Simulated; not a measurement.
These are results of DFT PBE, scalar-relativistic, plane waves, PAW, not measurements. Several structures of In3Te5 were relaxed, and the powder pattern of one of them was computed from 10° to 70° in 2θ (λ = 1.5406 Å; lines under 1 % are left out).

Cu Kα1 powder pattern (kinematic, no thermal factors).
2θ (°) (relative intensity): 28.20 (100), 40.30 (76), 49.91 (27), 58.31 (13), 66.00 (34)

Question: Which structure gives it?
A. Space group P-3m1 (No. 164), trigonal, a = 4.322 Å, c = 15.609 Å. In on a site of symmetry -3m is surrounded by 6 Te at 3.01 Å; In on a site of symmetry 3m is surrounded by 3 Te at 2.97 Å and 3 Te at 3.16 Å; Te on a site of symmetry 3m has 3 In at 3.01 Å; 2 more sites not described.
B. Space group Pm-3m (No. 221), cubic, a = 6.325 Å. Around In lie 6 Te at 3.16 Å; Te on a site of symmetry 4/mmm is surrounded by 2 Te at 3.16 Å and 4 In at 3.16 Å; Te on a site of symmetry m-3m has 6 In at 3.16 Å; 1 more site not described.
C. Space group I4/m (No. 87), tetragonal, a = 8.823 Å, c = 7.176 Å. In on a site of symmetry -4 has 4 Te at 2.88 Å; around In on a site of symmetry 4/m lie 4 Te at 3.26 Å and 2 Te at 3.59 Å; around Te on a site of symmetry m lie 2 In at 2.88 Å, 1 Te at 3.21 Å and 1 In at 3.26 Å; 1 more site not described.

Answer: B. Its strongest line, at 2θ = 28.20°, has d = λ/(2 sin θ) = 3.162 Å and is the (2 0 0) reflection of the conventional Pm-3m cell with a = 6.325 Å. The others have their strongest lines at 29.4° (A); 40.9° (C).

The cells needn't be stable.
